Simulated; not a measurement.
Method: DFT PBE, scalar-relativistic, plane waves, PAW. All cells share a 420 eV cutoff and Γ-centred k meshes spaced at most about 0.3 Å⁻¹ (about 0.25 or finer for metals, 2π included). No spin polarisation.

These are static total energies at zero pressure.

Question: Order these relaxed structures of Be₂S by energy, lowest first, with the energy over the lowest of them.
A.

```
CELL_PARAMETERS angstrom
4.54536 0.00000 0.00000
0.00000 4.54536 0.00000
0.00000 0.00000 5.61062
ATOMIC_POSITIONS crystal
Be 0.68972 0.18972 0.71748
Be 0.31028 0.81028 0.71748
Be 0.81028 0.68972 0.71748
Be 0.18972 0.31028 0.71748
S 0.00000 0.00000 0.93825
S 0.50000 0.50000 0.93825
```

B.

```
CELL_PARAMETERS angstrom
-2.05778 2.05778 4.46145
2.05778 -2.05778 4.46145
2.05778 2.05778 -4.46145
ATOMIC_POSITIONS crystal
Be 0.37500 0.96371 0.08871
Be 0.03629 0.12500 0.41129
Be 0.87500 0.28629 0.91129
Be 0.71371 0.62500 0.58871
S 0.50000 0.50000 0.00000
S 0.25000 0.75000 0.50000
```

C.

```
CELL_PARAMETERS angstrom
3.15757 0.00000 0.00000
0.00000 3.15757 0.00000
0.00000 0.00000 3.94037
ATOMIC_POSITIONS crystal
Be 0.00000 0.50000 0.16854
Be 0.50000 0.00000 0.83146
S 0.50000 0.50000 0.50000
```

D.

```
CELL_PARAMETERS angstrom
3.32909 0.00000 0.00000
0.00000 3.23792 0.00000
0.00000 0.00000 16.75659
ATOMIC_POSITIONS crystal
Be 0.23485 0.75000 0.19093
Be 0.26515 0.25000 0.69093
Be 0.76514 0.75000 0.70308
Be 0.73486 0.25000 0.20308
Be 0.73485 0.75000 0.30907
Be 0.76515 0.25000 0.80907
Be 0.23486 0.25000 0.29692
Be 0.26514 0.75000 0.79692
S 0.26515 0.25000 0.88164
S 0.23485 0.75000 0.38164
S 0.76515 0.25000 0.61836
S 0.73485 0.75000 0.11836
```

Answer: D (0 meV/atom), B (273 meV/atom), C (301 meV/atom), A (314 meV/atom). Forms: D Pnma; B I-42d; C P-4m2; A P4bm. Counting S atoms around Be (those within 1.25 times the shortest such distance or 1.15 times the sum of covalent radii): D has Be 2; B has Be 2; C has Be 2; A has Be 2. Origin: A, B and D, invented; C, invented, then shaken at random and relaxed again.

The k mesh leaves some 4 meV/atom of noise in the energy of each metallic cell. Weakly bound directions are ill-defined at this level, which has no dispersion term (Pnma, P-4m2, P4bm), and this can change margins and order among such cells. Cells relaxed within their symmetry can be saddle points. Some structure types and database cells were kept out of the candidates from the start, so a known form may be missing.
